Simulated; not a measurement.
Mg in β-Si3N4: two kinds of site compared

Calculated with an electronic-structure code (density functional theory, PAW, plane waves); no spin–orbit coupling unless a column names it. Supercells of about 43 atoms, the single k point (¼, ¼, ¼) without its symmetry partners; each charge state relaxed with PBEsol, HSE06 on those atoms; monopole and alignment terms included (assumed dielectric constant 8). The valence top and gap of the host come from its small cell on a dense mesh, with the band extrema sought between the mesh points, lined up by the mean potential; the HSE06 gap is 5.76 eV. E₀ is the formation energy against the elements with the Fermi level at the valence top. One formula unit forms from the elements with ΔH = -8.33 eV.

```csv
site,change in Si atoms,change in N atoms,charge q,E₀ (eV),moment (μB),nearest atoms at the end (Å)
"Mg started in the widest void at (0.068, 0.075, 0.448)",0,0,+2,-3.03,0 (no spin),"N 2.39, N 2.39, N 2.39, N 2.39"
"Mg started in the widest void at (0.068, 0.075, 0.448)",0,0,+1,0.91,1.0,"N 2.43, N 2.44, N 2.46, N 2.52"
"Mg started in the widest void at (0.068, 0.075, 0.448)",0,0,0,5.05,0 (no spin),"N 2.22, N 2.29, N 2.33, Si 2.60"
"Mg started in the widest void at (0.068, 0.075, 0.448)",0,0,−1,9.67,1.0,"N 2.13, N 2.27, N 2.41, N 2.54"
"Mg started on a Si site at (0.232, 0.406, 0.417)",-1,0,−1,6.65,1.0,"N 1.92, N 1.92, N 1.94, N 1.94"
"Mg started on a Si site at (0.232, 0.406, 0.417)",-1,0,−2,7.93,0 (no spin),"N 1.92, N 1.92, N 1.93, N 1.94"
```

With 3Δμ(Si) + 4Δμ(N) = ΔH, both Δμ ≤ 0, a state costs E = E₀ − ΣΔn·Δμ + q·E_F. The potential of Mg shifts all rows alike, so it doesn't bear on the site.

Question: At the Si-rich limit (Δμ(Si) = 0.00, Δμ(N) = -2.08 eV) with the Fermi level at mid-gap (2.88 eV), which site wins among these states?

Answer: Mg started on a Si site at (0.232, 0.406, 0.417), q = −2: 2.17 eV; Mg started in the widest void at (0.068, 0.075, 0.448), q = +2: 2.73 eV. The first lies 0.56 eV below the second.

Question: At the N-rich limit (Δμ(Si) = -2.78, Δμ(N) = 0.00 eV) with the Fermi level at mid-gap (2.88 eV), which site wins among these states?

Answer: Mg started on a Si site at (0.232, 0.406, 0.417), q = −2: -0.61 eV; Mg started in the widest void at (0.068, 0.075, 0.448), q = +2: 2.73 eV. The first lies 3.34 eV below the second.

States whose charge sits in a host band, or whose spin is in doubt, are left out. One k point without its symmetry partners, a small cell and PBEsol atoms leave errors of several tenths of an eV. Sites or charges missing from the table could lie lower, so a margin could be narrower or wider. A negative energy means that the potential of Mg must lie below its element's, or that the Fermi level can't stay there.

Mg prefers the Si site at mid-gap in both limits, but only the N-rich preference is clear-cut; the Si-rich margin of 0.56 eV is too small to settle the order. The chemical potentials act through the removed Si atom, which is cheaper to give up when Si is scarce, whereas the interstitial exchanges no host atoms.

The charges follow from valence. Mg in place of tetravalent Si lacks two electrons and acts as a double acceptor, while Mg in the void gives up its 3s pair and acts as a double donor. Size works against substitution: the Mg–N contacts near 1.92 Å are short for Mg, which suggests a compressed ion in a cage made for smaller Si. The void offers only long, weak contacts to Mg²⁺.

Because the two charges have opposite signs, lowering the Fermi level favours the interstitial, and near the valence top it wins in both limits. Among these states, Mg would therefore compensate itself and oppose p-type doping. Without a neutral substitutional state, the first acceptor level remains undetermined.

Time and hardware: 10 of the runs behind this (HSE06 single point; inputs of 2 to 43 atoms) took 5 s to 2 min of wall time each (median 38 s), on 2 to 8 threads of AMD EPYC 7R13 or Arm Neoverse V2 (where recorded), plus one NVIDIA GB200 or GB300 or H100 GPU for 4 of the runs. Launch command of the longest: `dft run in.yaml --threads 2 --pin off --max-ram 20900MiB --runs-dir r --events-out ev --progress --plain --backend cuda --devices 0, --max-vram 18GiB`. Some machines were shared, and the program was a development build.
